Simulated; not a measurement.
## Polymorphs of Ta₅O

Theory: DFT PBE, scalar-relativistic, plane waves, PAW. All cells share a 420 eV cutoff and Γ-centred k meshes spaced at most about 0.3 Å⁻¹ (about 0.25 or finer for metals, 2π included). No spin polarisation.

Formation energies are uncorrected and refer to the elements' standard structures at the same level (O₂ as a molecule).

All energies are static (0 K, no zero-point motion). Only the structures computed here compete, so a lower one can exist. Spin–orbit coupling, which can matter for Ta, is left out. A magnetic state wasn't ruled out in cells without spin, among them P4/mmm, P-62m, F-43m, P6/mmm.

Invented guesses were relaxed alike, and ends that match in structure were merged. ΔE counts from the first row. Coordination counts Ta atoms around O (those within 1.25 times the shortest such distance or 1.15 times the sum of covalent radii, 1.27 where that leaves under three; a plus sign parts nearer from farther groups; the shortest distance is added where it exceeds 1.18 times the sum of covalent radii). The ends were matched against large subsets of the Crystallography Open Database and the Materials Project, so a missing match doesn't prove that a structure is unreported.

```json
{"#": "1", "reached from": "Hf5Pb type (P4/mmm)", "type and space group": "P4/mmm (No. 123)", "atoms": "6", "Å³/atom": "16.1", "coordination": "O 8", "ΔE (meV/atom)": "0", "gap on mesh (eV)": "0.00", "in databases": "no match"}
{"#": "2", "reached from": "Mg5Ag type (P-62m)", "type and space group": "P-62m (No. 189)", "atoms": "6", "Å³/atom": "17.3", "coordination": "O 12 from 2.9 Å", "ΔE (meV/atom)": "612", "gap on mesh (eV)": "0.00", "in databases": "no match"}
{"#": "3", "reached from": "CaAu5 type (F-43m)", "type and space group": "F-43m (No. 216)", "atoms": "6", "Å³/atom": "18.8", "coordination": "O 16 from 3.2 Å", "ΔE (meV/atom)": "1090", "gap on mesh (eV)": "0.00", "in databases": "no match"}
{"#": "4", "reached from": "ErCo5 type (P6/mmm)", "type and space group": "P6/mmm (No. 191)", "atoms": "6", "Å³/atom": "20.2", "coordination": "O 6+12 from 3.1 Å", "ΔE (meV/atom)": "1426", "gap on mesh (eV)": "0.00", "in databases": "no match"}
```

The lowest: Space group P4/mmm (No. 123), tetragonal, a = 2.778 Å, c = 12.539 Å. Ta on a site of symmetry 4mm is surrounded by 4 Ta at 2.78 Å and 8 Ta at 3.04–3.12 Å; Ta on a second site of symmetry 4mm has 4 O at 2.49 Å, 4 Ta at 2.78 Å and 5 Ta at 3.04–3.05 Å; Ta on a site of symmetry 4/mmm is surrounded by 4 Ta at 2.78 Å and 8 Ta at 3.12 Å; O is surrounded by 8 Ta at 2.49 Å and 4 O at 2.78 Å. Its energy over the elements is −0.22 eV/atom. It lies below the elements, which doesn't yet make it stable against other compounds or structures. An observed structure of this formula, if there is one, may be missing.

```
Ta O
1.0
     2.77845    0.00000    0.00000
     0.00000    2.77845    0.00000
     0.00000    0.00000   12.53931
Ta O
5 1
Cartesian
  1.3892 1.3892 3.8501
  1.3892 1.3892 8.6892
  0.0000 0.0000 1.5259
  0.0000 0.0000 11.0134
  0.0000 0.0000 6.2697
  1.3892 1.3892 0.0000
```

The second: Space group P-62m (No. 189), hexagonal, a = 4.997 Å, c = 4.789 Å. Ta on a site of symmetry -6 is surrounded by 3 O at 2.88 Å and 9 Ta at 2.88–2.91 Å; around Ta on a site of symmetry m2m lie 10 Ta at 2.87–2.92 Å and 2 O at 2.93 Å; O has 12 Ta at 2.88–2.93 Å. Counting Ta atoms around O, the first has O 8 and the second has O 12 from 2.9 Å. Cells relaxed within their symmetry can be saddle points. Some types were kept out of the candidates beforehand, so the set may lack a known form.
